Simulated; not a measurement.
# GeAu2 (P1) in the unnamed code: convergence with k mesh

Aim: find how far k mesh must go before the results for GeAu2 settle, at PBEsol. This setting moves, with any that are tied to it; all else stays.

Everything below comes from runs of the unnamed code. Logs are shortened: lines on timing, memory, paths and dates and some standing lists are left out, and cuts for length are marked.

## (1) The cell of the first run

The typed cell holds 3 atoms: a = 3.173 Å, b = 3.173 Å, c = 5.802 Å, α = 90.00°, β = 90.00°, γ = 120.00°.

The cell was built by a generator and needn't be a form met in nature.

The cell isn't the ideal one: atoms moved at random, drawn with an rms of 0.05 Å.

## (2) With k mesh 3 × 3 × 2

The input, input.yaml:

```yaml
crystal:
  lattice:
    - [3.17342528, 0.0, 0.0]
    - [-1.58671264, 2.74826691, 0.0]
    - [0.0, 0.0, 5.80202014]
  atoms:
    - { symbol: Ge, position: [0.01314, 0.015772, -0.00514] }
    - { symbol: Au, position: [0.325696, 0.665237, 0.246288] }
    - { symbol: Au, position: [0.680682, 0.334436, 0.761536] }
hamiltonian:
  xc: pbesol
  pseudopotentials: { kind: paw, source: jth, xc_functional: pbe }
kpoints:
  mp_grid: { grid: [3, 3, 2] }
scf:
  occupations: { method: fermi_dirac, width: 0.05 }
output:
  forces: true
  stress: true
  eigenvalues: true
```

Potentials or basis: JTH PAW.

Run with:

```console
dft run input.yaml --threads 2 --pin off --max-ram 5632MiB --backend cpu --events-out ev --progress --plain --runs-dir out
```

The log of the run:

```text
Warning: the checks of this Ge dataset prove no rule for summing its radial tables, as where they were carried onto another mesh than they were made on, and Gregory's rule is taken, under which a leading mesh point left out moves its sums only by what lay on the interval it spanned. That does not make them correct, and they differ from Quantum ESPRESSO's on this file; a re-export a fraction of a mesh step off can move them. hamiltonian.pseudopotentials.radial_quadrature: simpson_from_first_knot sums it by `pw.x`'s rule; on a PAW file no value gives `pw.x`'s numbers. What more to know: hamiltonian.pseudopotentials.radial_quadrature, in the input reference
Warning: the checks of this Au dataset prove no rule for summing its radial tables, as where they were carried onto another mesh than they were made on, and Gregory's rule is taken, under which a leading mesh point left out moves its sums only by what lay on the interval it spanned. That does not make them correct, and they differ from Quantum ESPRESSO's on this file; a re-export a fraction of a mesh step off can move them. hamiltonian.pseudopotentials.radial_quadrature: simpson_from_first_knot sums it by `pw.x`'s rule; on a PAW file no value gives `pw.x`'s numbers. What more to know: hamiltonian.pseudopotentials.radial_quadrature, in the input reference
Warning: RAYON_NUM_THREADS=2 ignored (pool sized by the plan → 2); use --threads N
Engine: dft, x86_64-unknown-linux-gnu
Pseudopotentials: kind: paw
Pseudopotential: Ge, paw, valence charge 14, recommended cutoff 1080 eV (normal), Ge.paw
Pseudopotential: Au, paw, valence charge 11, recommended cutoff 750 eV (normal), Au.paw
Functional definition: PBEsol
  exchange = pbesol_x
  correlation = pbesol_c
Crystal: 3 atoms, lattice volume = 50.602 Å³
Basis set: ecut = 1080 eV, 4141 PW (Γ), exchange–correlation on 72×72×128 points (8 copies of the dense FFT grid, shifted against one another)
Bands: 22, of which v1, the nominal top of the filled ones, is band 18 counted from 1 (17 counted from 0)
Symmetry: 1 space group operations
Space group: P1 (ITA 1), of the structure as read, at distance tolerance 3.7e-5 Å
k-points: 10 of 18 (time reversal used)
Non-local potential: Ge, projectors of the file, l = 0: 2, l = 1: 2, l = 2: 2
Non-local potential: Au, projectors of the file, l = 0: 2, l = 1: 2, l = 2: 2
PAW form: soft (Blöchl's): semilocal exchange-correlation on the pseudo side does not see the compensation charge
PAW frozen core: Ge, regenerated for the run's functional, and the local potential with it (the file was generated under x = pbe(κ = 0.804, μ = 0.2195149727645171), c = pbe(β = 0.06672455060314922))
PAW one-centre angular grid: Ge, 590 points (default); XC on 64 Gauss nodes
PAW one-centre angular grid: Au, 590 points (default); XC on 64 Gauss nodes
Initial density: superposition of atomic densities (chi_scale 0.1, normalization cell, long waves kept (reshape's long-wave potential 0.08 eV rms))
Initial wavefunctions: pseudopotential atomic-orbital guess
Functional: x = pbesol(κ = 0.804, μ = 0.12345679012345678), c = pbesol(β = 0.046)
SCF iter   1: F=—  HF=-25062.877797 eV  |F-HF|=—  |Δ(HF+E_count)|=         —  Δρ=1.04e-1  dr2=1.30e1  ethr=3.10e-3  ⟨swp⟩=9.5  Hψ=1745  notcnv=0
preconditioner: auto → Resta (q_TF=auto, 2.578 Å⁻¹)  ε∞=5.0  [insulator: Δε(μ)=0.770 eV  Ē_g=15.725 eV  σ=0.050 eV  W_gap=0.73  n_scr=22 (ndim 8)  ℏωp=31.3 eV  f_vac=0.001  D(μ)=1.79/eV (n_scr^D=10)  ε∞_Penn≈5.0]
SCF iter   2: F=—  HF=-25060.142392 eV  |F-HF|=—  |Δ(HF+E_count)|=    2.74e0  Δρ=4.80e-2  dr2=2.29e0  ethr=3.10e-3  ⟨swp⟩=4.5  Hψ=627  notcnv=0
SCF iter   3: F=—  HF=-25059.379958 eV  |F-HF|=—  |Δ(HF+E_count)|=   7.62e-1  Δρ=1.39e-2  dr2=1.45e-1  ethr=3.10e-3  ⟨swp⟩=4.5  Hψ=548  notcnv=0
SCF iter   4: F=—  HF=-25059.310796 eV  |F-HF|=—  |Δ(HF+E_count)|=   6.92e-2  Δρ=4.00e-3  dr2=1.25e-2  ethr=4.02e-4  ⟨swp⟩=3.3  Hψ=476  notcnv=0
SCF iter   5: F=—  HF=-25059.307195 eV  |F-HF|=—  |Δ(HF+E_count)|=   3.60e-3  Δρ=1.11e-3  dr2=2.77e-4  ethr=3.48e-5  ⟨swp⟩=2.0  Hψ=463  notcnv=0
SCF iter   6: F=—  HF=-25059.307987 eV  |F-HF|=—  |Δ(HF+E_count)|=   7.92e-4  Δρ=7.74e-4  dr2=1.59e-4  ethr=7.70e-7  ⟨swp⟩=3.0  Hψ=549  notcnv=0
SCF iter   7: F=—  HF=-25059.307979 eV  |F-HF|=—  |Δ(HF+E_count)|=   8.35e-6  Δρ=1.01e-4  dr2=3.69e-6  ethr=4.42e-7  ⟨swp⟩=2.0  Hψ=347  notcnv=0
SCF iter   8: F=—  HF=-25059.307992 eV  |F-HF|=—  |Δ(HF+E_count)|=   1.37e-5  Δρ=4.30e-5  dr2=6.96e-7  ethr=1.03e-8  ⟨swp⟩=4.0  Hψ=559  notcnv=0
SCF iter   9: F=-25059.307992 eV  HF=-25059.307992 eV  |F-HF|=2.69e-8  |Δ(HF+E_count)|=   1.53e-7  Δρ=9.59e-6  dr2=3.74e-8  ethr=2.78e-10  ⟨swp⟩=9.6  Hψ=1688  notcnv=0
SCF 1 converged in 9 iterations: F = -25059.307992 eV  dr2 = 3.74e-8
SCF converged after 9 iterations
Free energy (F): -25059.307992 eV
Harris-Foulkes:  -25059.307992 eV  (|F-HF|=2.69e-8)
Internal energy: -25059.293131 eV  (E = F + TS)
E sigma→0 (E₀):  -25059.300562 eV
Entropy (-TS):   -0.014862 eV (-4.954 meV/atom)
Fermi energy:    16.460546 eV
--- Per-component energies (eV) ---
  E_band       = 184.631400
  E_kinetic    = 685.346632
  E_local      = -2999.553870  (includes V_loc(G=0)·N_el)
  E_nonlocal   = 210.731847
  E_hartree    = 1081.593151
  E_xc         = -232.265483
  E_vxc        = -282.086257  (∫ρ·V_xc dr)
  E_paw        = -20739.153830  (= ΣΔE_a)
  E_vpaw       = 407.010372  (= ΣTr[D̂ρ^β])
  E_aug_tail   = 0.000166  (compensation charges beyond the density's cutoff)
  E_ewald      = -3066.909642
  E_core_change = 0.917897  (= ΣΔE_core)
  E_smearing   = -0.014862  (= −TS)
  E_closure    = 0.000000  (closes the sum)
  Σ components = -25059.307992   (vs F -25059.307992, Δ=0.00e0)
--- Forces (eV/Å), atoms counted from 1 ---
  atom   1  Ge     0.08484861    -0.91007497     1.52191922
  atom   2  Au     0.31171549     0.41907575     5.94829680
  atom   3  Au    -0.39656477     0.49100110    -7.47035387
  max |Σ_I F_I| component: 1.38e-4 eV/Å
--- Stress (GPa, compression-positive) ---
       44.333233      -1.920584       2.934546
       -1.920584      43.359711      -0.170692
        2.934548      -0.170691      53.697636
  P = ⅓ Tr σ = 47.1302 GPa (471.302 kbar)
--- Band table (eV; the first three rows and the last of 10) ---
  k-point 0: bands = ["-8.9822", "-8.9671", "-8.9204", "-8.8793", "-8.8772", "2.1899", "7.2341", "9.6888", "9.7180", "9.9382", "10.5748", "10.5847", "11.0131", "11.0550", "11.5019", "11.6279", "12.2282", "13.0610", "22.8168", "22.9221", "23.0048", "25.1293"]
  k-point 1: bands = ["-8.9821", "-8.9670", "-8.9204", "-8.8793", "-8.8772", "2.3291", "6.9040", "9.6174", "9.6695", "9.7864", "10.5075", "10.5160", "10.9074", "11.1917", "11.2210", "11.5267", "11.5947", "17.4672", "18.7095", "22.6609", "22.6886", "25.2543"]
  k-point 2: bands = ["-8.9764", "-8.9597", "-8.9124", "-8.8646", "-8.8352", "3.9272", "7.9886", "8.7087", "9.4822", "9.7396", "10.7658", "10.8603", "11.3901", "11.4443", "11.6492", "11.8836", "13.4842", "15.8750", "16.5500", "20.0483", "20.9855", "22.9659"]
  k-point 9: bands = ["-8.9811", "-8.9536", "-8.9078", "-8.8664", "-8.8372", "3.9553", "7.9918", "8.7392", "9.5774", "9.9312", "10.8025", "11.0961", "11.2595", "11.5199", "11.5926", "11.7834", "11.8845", "16.1169", "19.3837", "20.3545", "20.5672", "21.4624"]
```

Wall time 2 s (2 threads of Intel Xeon Platinum 8488C (Sapphire Rapids), shared host); peak memory 0.38 GiB.

Results:

| Quantity | Value |
| --- | --- |
| Free energy | -25059.3080 eV |
| Pressure | 47.1 GPa |
| Largest force | 7.497 eV/Å |
| Band gap on the k mesh | none (metal or under the smearing width) |

## (3) With k mesh 4 × 4 × 2

input.yaml, as its differences from that of step 2:

```diff
@@ -13,3 +13,3 @@
 kpoints:
-  mp_grid: { grid: [3, 3, 2] }
+  mp_grid: { grid: [4, 4, 2] }
 scf:
```

Potentials or basis: JTH PAW.

Run with:

```console
dft run input.yaml --threads 2 --pin off --max-ram 5632MiB --backend cpu --events-out ev --progress --plain --runs-dir out
```

It took 4.5 s on 2 threads of Intel Xeon Platinum 8488C (Sapphire Rapids), shared host; peak memory 0.41 GiB.

What came out:

- Free energy: -25059.3181 eV
- Pressure: 46.1 GPa
- Largest force: 6.933 eV/Å
- Band gap on the k mesh: none (metal or under the smearing width)

## (4) With k mesh 5 × 5 × 2

input.yaml, as its differences from that of step 3:

```diff
@@ -13,3 +13,3 @@
 kpoints:
-  mp_grid: { grid: [4, 4, 2] }
+  mp_grid: { grid: [5, 5, 2] }
 scf:
```

Run with:

```console
dft run input.yaml --threads 2 --pin off --max-ram 5632MiB --backend cpu --events-out ev --progress --plain --runs-dir out
```

Run time: 4.6 s. Hardware: 2 threads of Intel Xeon Platinum 8488C (Sapphire Rapids), shared host; peak memory 0.44 GiB.

Results:

| Property | Result |
| --- | --- |
| Free energy | -25059.2476 eV |
| Pressure | 45.2 GPa |
| Largest force | 6.911 eV/Å |
| Band gap on the k mesh | none (metal or under the smearing width) |

## (5) With k mesh 6 × 6 × 3

input.yaml, as its differences from that of step 4:

```diff
@@ -13,3 +13,3 @@
 kpoints:
-  mp_grid: { grid: [5, 5, 2] }
+  mp_grid: { grid: [6, 6, 3] }
 scf:
```

Run with:

```console
dft run input.yaml --threads 2 --pin off --max-ram 5632MiB --backend cpu --events-out ev --progress --plain --runs-dir out
```

Run time: 11 s. Hardware: 2 threads of Intel Xeon Platinum 8488C (Sapphire Rapids), shared host; peak memory 0.52 GiB.

What came out:

```yaml
Free_energy: -25059.3212 eV
Pressure: 46.3 GPa
Largest_force: 7.301 eV/Å
Band_gap_on_the_k_mesh: none (metal or under the smearing width)
```

## (6) With k mesh 7 × 7 × 4

input.yaml, as its differences from that of step 5:

```diff
@@ -13,3 +13,3 @@
 kpoints:
-  mp_grid: { grid: [6, 6, 3] }
+  mp_grid: { grid: [7, 7, 4] }
 scf:
```

Potentials or basis: JTH PAW.

Run with:

```console
dft run input.yaml --threads 2 --pin off --max-ram 5632MiB --backend cpu --events-out ev --progress --plain --runs-dir out
```

It took 18 s on 2 threads of Intel Xeon Platinum 8488C (Sapphire Rapids), shared host; peak memory 0.65 GiB.

It converged, with:

| Quantity | Value |
| --- | --- |
| Free energy | -25059.3605 eV |
| Pressure | 46.4 GPa |
| Largest force | 6.967 eV/Å |
| Band gap on the k mesh | none (metal or under the smearing width) |

## (7) With k mesh 9 × 9 × 4

input.yaml, as its differences from that of step 6:

```diff
@@ -13,3 +13,3 @@
 kpoints:
-  mp_grid: { grid: [7, 7, 4] }
+  mp_grid: { grid: [9, 9, 4] }
 scf:
```

Run with:

```console
dft run input.yaml --threads 2 --pin off --max-ram 5632MiB --backend cpu --events-out ev --progress --plain --runs-dir out
```

It took 32 s on 2 threads of Intel Xeon Platinum 8488C (Sapphire Rapids), shared host; peak memory 0.83 GiB.

Results (log left out):

```
Free energy            : -25059.3316 eV
Pressure               : 46.1 GPa
Largest force          : 7.094 eV/Å
Band gap on the k mesh : none (metal or under the smearing width)
```

## (8) With k mesh 11 × 11 × 5

input.yaml, as its differences from that of step 7:

```diff
@@ -13,3 +13,3 @@
 kpoints:
-  mp_grid: { grid: [9, 9, 4] }
+  mp_grid: { grid: [11, 11, 5] }
 scf:
```

Run with:

```console
dft run input.yaml --threads 2 --pin off --max-ram 5632MiB --backend cpu --events-out ev --progress --plain --runs-dir out
```

Run time: 54 s. Hardware: 2 threads of Intel Xeon Platinum 8488C (Sapphire Rapids), shared host; peak memory 1.2 GiB.

Results (log left out):

| Quantity | Value |
| --- | --- |
| Free energy | -25059.3416 eV |
| Pressure | 46.5 GPa |
| Largest force | 7.082 eV/Å |
| Band gap on the k mesh | none (metal or under the smearing width) |

## (9) With k mesh 13 × 13 × 7

input.yaml, as its differences from that of step 8:

```diff
@@ -13,3 +13,3 @@
 kpoints:
-  mp_grid: { grid: [11, 11, 5] }
+  mp_grid: { grid: [13, 13, 7] }
 scf:
```

Potentials or basis: JTH PAW.

Run with:

```console
dft run input.yaml --threads 2 --pin off --max-ram 5632MiB --backend cpu --events-out ev --progress --plain --runs-dir out
```

It took 1.7 min on 2 threads of Intel Xeon Platinum 8488C (Sapphire Rapids), shared host; peak memory 2.1 GiB.

It converged, with:

- Free energy: -25059.3300 eV
- Pressure: 46.2 GPa
- Largest force: 7.094 eV/Å
- Band gap on the k mesh: none (metal or under the smearing width)

## (10) With k mesh 16 × 16 × 8

input.yaml, as its differences from that of step 9:

```diff
@@ -13,3 +13,3 @@
 kpoints:
-  mp_grid: { grid: [13, 13, 7] }
+  mp_grid: { grid: [16, 16, 8] }
 scf:
```

Run with:

```console
dft run input.yaml --threads 2 --pin off --max-ram 5632MiB --backend cpu --events-out ev --progress --plain --runs-dir out
```

Wall time 3.1 min (2 threads of Intel Xeon Platinum 8488C (Sapphire Rapids), shared host); peak memory 3.3 GiB.

The run converged. Its results:

| Item | Value |
| --- | --- |
| Free energy | -25059.3349 eV |
| Pressure | 46.3 GPa |
| Largest force | 7.099 eV/Å |
| Band gap on the k mesh | none (metal or under the smearing width) |

## (11) Result

| k mesh | energy less the tightest run, at zero smearing (meV/atom) | pressure (GPa) | largest force (eV/Å) | SCF cycles | CPU time (s) | peak memory (GiB) |
| --- | --- | --- | --- | --- | --- | --- |
| 3 × 3 × 2 | 10.11 | 47.13 | 7.497 | 9 | 3.7 | 0.38 |
| 4 × 4 × 2 | 7.89 | 46.10 | 6.933 | 12 | 8.5 | 0.41 |
| 5 × 5 × 2 | 29.63 | 45.20 | 6.911 | 10 | 8.9 | 0.44 |
| 6 × 6 × 3 | 5.00 | 46.34 | 7.301 | 11 | 21 | 0.52 |
| 7 × 7 × 4 | -8.97 | 46.40 | 6.967 | 10 | 34 | 0.65 |
| 9 × 9 × 4 | 1.17 | 46.06 | 7.094 | 11 | 62 | 0.83 |
| 11 × 11 × 5 | -1.84 | 46.51 | 7.082 | 11 | 110 | 1.2 |
| 13 × 13 × 7 | 1.90 | 46.25 | 7.094 | 11 | 200 | 2.1 |
| 16 × 16 × 8 | 0.00 | 46.32 | 7.099 | 11 | 370 | 3.3 |

Against the tightest run, the pressure stays within 0.1 GPa from 13 × 13 × 7 on; the largest force stays within 0.005 eV/Å from 13 × 13 × 7 on. Not settled before the last step: the energy (to 1 meV/atom). Meshes of other sizes hit other points, so gaps and Fermi surfaces needn't settle smoothly. The tightest run that finished is the yardstick and may itself not be fully converged.
